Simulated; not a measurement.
YCrO3, settings compared

Input:

```yaml
crystal:
  lattice:
    - [4.01843232, 0.0, 0.0]
    - [0.0, 4.01843232, 0.0]
    - [0.0, 0.0, 4.01843232]
  atoms:
    - { symbol: Cr, position: [0.0, 0.0, 0.0], spin: -2.3 }
    - { symbol: O, position: [0.5, 0.0, 0.0] }
    - { symbol: O, position: [0.0, 0.5, 0.0] }
    - { symbol: O, position: [0.0, 0.0, 0.5] }
    - { symbol: "Y", position: [0.5, 0.5, 0.5] }
kpoints:
  mp_grid: { grid: [5, 5, 5], shift: [0, 0, 0] }
magnetization:
  spin_polarized: true
scf:
  occupations: { method: gaussian, width: 0.0773 }
hamiltonian:
  pseudopotentials: { kind: paw }
  xc: pbesol
basis:
  ecutwfc: 420
output:
  forces: true
  stress: true
  eigenvalues: true
  write_density: true
  write_potential: true
  elf: true
  volumetric_format: npy
relax:
  max_steps: 40
  cell: {}
```

The command:

```bash
dft run input.yaml --threads 1 --pin off --max-ram 2560MiB --backend cpu --events-out ev --progress --plain --runs-dir out
```

Origin of the cell: a known structure type with other elements, at an estimated volume, so it need not be a known compound.

Output of this run (shortened):

```
Pseudopotentials: kind: paw
Pseudopotential: Cr, paw, valence charge 14, recommended cutoff 420 eV (normal), Cr.paw
Pseudopotential: O, paw, valence charge 6, recommended cutoff 420 eV (normal), O.paw
Pseudopotential: Y, paw, valence charge 11, recommended cutoff 420 eV (normal), Y.paw
Functional definition: PBEsol
  exchange = pbesol_x
  correlation = pbesol_c
Crystal: 5 atoms, lattice volume = 64.889 Å³
Basis set: ecut = 420 eV, 1309 PW (Γ), exchange–correlation on 54×54×54 points (8 copies of the dense FFT grid, shifted against one another)
Bands: 28, of which v1, the nominal top of the filled ones, is band 22 counted from 1 (21 counted from 0)
Symmetry: 48 space group operations
Space group: Pm-3m (ITA 221), of the structure as read, at distance tolerance 4.0e-5 Å
Magnetic group: BNS 221.92 (UNI 1594), of the structure as read, at distance tolerance 4.0e-5 Å
k-points: 10 of 125
[… 11 lines left out …]
Starting moments: Σ|m| = 2.3 μB on 1 of 5 sites
Functional: x = pbesol(κ = 0.804, μ = 0.123457), c = pbesol(β = 0.046)
SCF iter   1: F=—  HF=-8830.820826 eV  Δρ=4.09e-2  dr2=8.69e-1  dr2_m=4.97e-1  M=-2.760 μB ∫|m|=2.835 μB
SCF iter   2: F=—  HF=-8830.766462 eV  Δρ=3.14e-2  dr2=3.66e-1  dr2_m=3.86e-1  M=-2.854 μB ∫|m|=2.926 μB
SCF iter   3: F=—  HF=-8830.972846 eV  Δρ=9.32e-3  dr2=1.11e-1  dr2_m=6.80e-3  M=-3.000 μB ∫|m|=3.095 μB  defer=10
SCF iter   4: F=—  HF=-8830.960443 eV  Δρ=2.27e-3  dr2=7.98e-3  dr2_m=8.88e-4  M=-3.000 μB ∫|m|=3.105 μB  defer=21
SCF iter   5: F=—  HF=-8830.959210 eV  Δρ=2.13e-3  dr2=4.48e-3  dr2_m=2.27e-4  M=-3.000 μB ∫|m|=3.110 μB  defer=21
SCF iter   6: F=—  HF=-8830.959441 eV  Δρ=6.11e-4  dr2=2.38e-4  dr2_m=1.01e-4  M=-3.000 μB ∫|m|=3.111 μB  defer=22
SCF iter   7: F=—  HF=-8830.959699 eV  Δρ=1.44e-4  dr2=1.31e-5  dr2_m=3.92e-6  M=-3.000 μB ∫|m|=3.114 μB  defer=22
SCF iter   8: F=—  HF=-8830.958754 eV  Δρ=8.51e-5  dr2=7.05e-6  dr2_m=9.07e-7  M=-3.000 μB ∫|m|=3.115 μB  defer=22
SCF iter   9: F=—  HF=-8830.958755 eV  Δρ=2.79e-5  dr2=1.30e-6  dr2_m=1.12e-7  M=-3.000 μB ∫|m|=3.115 μB  defer=22
SCF iter  10: F=—  HF=-8830.958755 eV  Δρ=7.57e-6  dr2=4.72e-8  dr2_m=4.21e-9  M=-3.000 μB ∫|m|=3.115 μB  defer=22
SCF iter  11: F=-8830.958755 eV  HF=-8830.958755 eV  Δρ=1.82e-6  dr2=5.34e-9  dr2_m=1.47e-10  M=-3.000 μB ∫|m|=3.115 μB
relax step   1: F+E_penalty+E_count = -8830.958755 eV  Δ(F+E_penalty+E_count) = +0.000e0 eV  max|allowed force component| = 0.0 eV/Å  Δτ_max = 0.0000 Å  P = -26.580 GPa  Ω = 64.889 Å³  (11 SC […]
relax step   2: F+E_penalty+E_count = -8832.022257 eV  Δ(F+E_penalty+E_count) = -1.064e0 eV  max|allowed force component| = 0.0 eV/Å  Δτ_max = 0.0000 Å  P = -7.112 GPa  Ω = 55.854 Å³  energy […]
relax step   3: F+E_penalty+E_count = -8832.078382 eV  Δ(F+E_penalty+E_count) = -5.613e-2 eV  max|allowed force component| = 0.0 eV/Å  Δτ_max = 0.0000 Å  P = +2.235 GPa  Ω = 53.155 Å³  energy […]
relax step   4: F+E_penalty+E_count = -8832.079628 eV  Δ(F+E_penalty+E_count) = -1.245e-3 eV  max|allowed force component| = 0.0 eV/Å  Δτ_max = 0.0000 Å  P = -0.090 GPa  Ω = 53.777 Å³  energy […]
relax step   5: F+E_penalty+E_count = -8832.079748 eV  Δ(F+E_penalty+E_count) = -1.204e-4 eV  max|allowed force component| = 0.0 eV/Å  Δτ_max = 0.0000 Å  P = -0.000 GPa  Ω = 53.752 Å³  energy […]
relax step   6: F+E_penalty+E_count = -8832.060630 eV  Δ(F+E_penalty+E_count) = +1.912e-2 eV  max|allowed force component| = 0.0 eV/Å  Δτ_max = 0.0000 Å  P = -0.676 GPa  Ω = 53.752 Å³  stress off target by 6.76e-1 GPa […]
relax step   7: F+E_penalty+E_count = -8832.061874 eV  Δ(F+E_penalty+E_count) = -1.244e-3 eV  max|allowed force component| = 0.0 eV/Å  Δτ_max = 0.0000 Å  P = +0.021 GPa  Ω = 53.569 Å³  energy […]
relax step   8: F+E_penalty+E_count = -8832.061282 eV  Δ(F+E_penalty+E_count) = +5.916e-4 eV  max|allowed force component| = 0.0 eV/Å  Δτ_max = 0.0000 Å  P = +0.000 GPa  Ω = 53.569 Å³  stress off target by 6.54e-5 GPa […]
SCF 8 converged in 7 iterations: F = -8832.061282 eV  dr2 = 1.69e-11
basis re-selected at this cell: Δ(F+E_penalty+E_count) = +5.916e-4 eV, ΔP = -0.021 GPa vs the last step (what re-selecting the basis moved, of the pressure what is left beyond the Pulay corre […]
SCF converged after 7 iterations
Magnetization: -2.9479 μB (20.0260 up, 22.9740 down)
Absolute magnetization: 3.0152 μB (∫|ρ↑−ρ↓|, with the PAW one-centre terms)
Spin contamination: 0.0115 ħ² per cell (⟨S²⟩ above its minimum at these occupations)
Per-site moments (μB) at R_I (Å): [(-2.121504, 0.777499), (-0.043344, 0.777499), (-0.043344, 0.777499), (-0.043344, 0.777499), (-0.059315, 1.099549)]
Free energy (F): -8832.061282 eV
Harris-Foulkes:  -8832.061282 eV  (|F-HF|=1.82e-11)
Internal energy: -8832.057573 eV  (E = F + TS)
E sigma→0 (E₀):  -8832.059428 eV
Entropy (-TS):   -0.003710 eV (-0.742 meV/atom)
Fermi energy:    14.631358 eV
--- Per-component energies (eV) ---
  E_band       = -229.608808
  E_kinetic    = 1172.601630
  E_local      = -2991.522195  (includes V_loc(G=0)·N_el)
  E_nonlocal   = 278.771291
  E_hartree    = 1184.658857
  E_xc         = -530.392495
  E_vxc        = -658.345507  (∫ρ·V_xc dr)
  E_paw        = -4398.530526  (= ΣΔE_a)
  E_vpaw       = -400.439516  (= ΣTr[D̂ρ^β])
  E_aug_tail   = 0.007951  (compensation charges beyond the density's cutoff)
  E_ewald      = -3548.066722
  E_core_change = 0.414636  (= ΣΔE_core)
  E_smearing   = -0.003710  (= −TS)
  Σ components = -8832.061282   (vs F -8832.061282, Δ=0.00e0)
--- Forces (eV/Å), atoms counted from 1 ---
  atom   1  Cr     0.000000    -0.000000     0.000000
  atom   2  O      0.000000     0.000000    -0.000000
  atom   3  O     -0.000000    -0.000000    -0.000000
  atom   4  O     -0.000000     0.000000     0.000000
  atom   5  Y     -0.000000     0.000000     0.000000
  max |Σ_I F_I| component: 0.0 eV/Å
--- Stress (GPa, compression-positive) ---
        0.000065      -0.000000      -0.000000
       -0.000000       0.000065       0.000000
       -0.000000       0.000000       0.000065
  P = ⅓ Tr σ = 0.0001 GPa (0.001 kbar)
--- Relaxed structure (6 steps of the walk, 6 accepted, 2 SCFs on fresh bases) ---
  F+E_penalty+E_count = -8832.061282 eV   max|allowed force component| = 0.0 eV/Å   (the final SCF, on the basis selected at the relaxed cell)
  cell:  # Å, volume = 53.5695 Å³
    - [3.769691, 0.0, 0.0]
    - [0.0, 3.769691, 0.0]
    - [0.0, 0.0, 3.769691]
  atoms:
    - { symbol: Cr, position: [0.0, 0.0, 0.0] }
    - { symbol: O, position: [0.5, 0.0, 0.0] }
    - { symbol: O, position: [0.0, 0.5, 0.0] }
    - { symbol: O, position: [0.0, 0.0, 0.5] }
    - { symbol: Y, position: [0.5, 0.5, 0.5] }
```

The same input was run again with these changes:

1. `hamiltonian.hubbard` default → { sites: [{ species: "Y", l: d, u_eff: 5.0 }], double_counting: fll }
2. `scf.occupations.width` 0.0773 → default; `scf.occupations.method` gaussian → tetrahedron_uncorrected; `scf.lower_state_search` default → standard
3. `basis.ecutrho_ratio` default → 12
4. `scf.occupations.width` 0.0773 → default; `scf.occupations.method` gaussian → tetrahedron_uncorrected

| run | end | SCF iterations | volume (Å³/atom) | max force component (eV/Å) | gap on mesh (eV) | moment (μB) | ΔE(σ→0) (meV/atom) |
| --- | --- | --- | --- | --- | --- | --- | --- |
| base | converged | 72 | 10.71 | 0.000 | none | 2.95 | 0 |
| 1 | converged | 61 | 11.04 | 0.000 | 0.28 | 3.00 | – |
| 2 | converged | 71 | 10.74 | 0.000 | none | 3.00 | 0.44 |
| 3 | converged | 71 | 10.71 | 0.000 | none | 2.95 | 0.00 |
| 4 | converged | 61 | 10.74 | 0.000 | none | 3.00 | 0.44 |

Energies are compared only where functional, datasets, charge and starting cell are the same.

Caveats of the base run: one start, so the magnetic state may not be the lowest; the k mesh is coarse if the cell is a metal; the relaxation held the start's symmetry, so the end may be a saddle point.

Run 1: the end state was compared with a single point and may differ.
Run 2: forces and stress under tetrahedra may miss the slope of the energy; the end state was compared with a single point and may differ.
Run 4: forces and stress under tetrahedra may miss the slope of the energy.

The base run took 27 s on 1 thread of Arm Neoverse V2, on a shared host, peak memory 0.34 GiB, from the program's own first density.
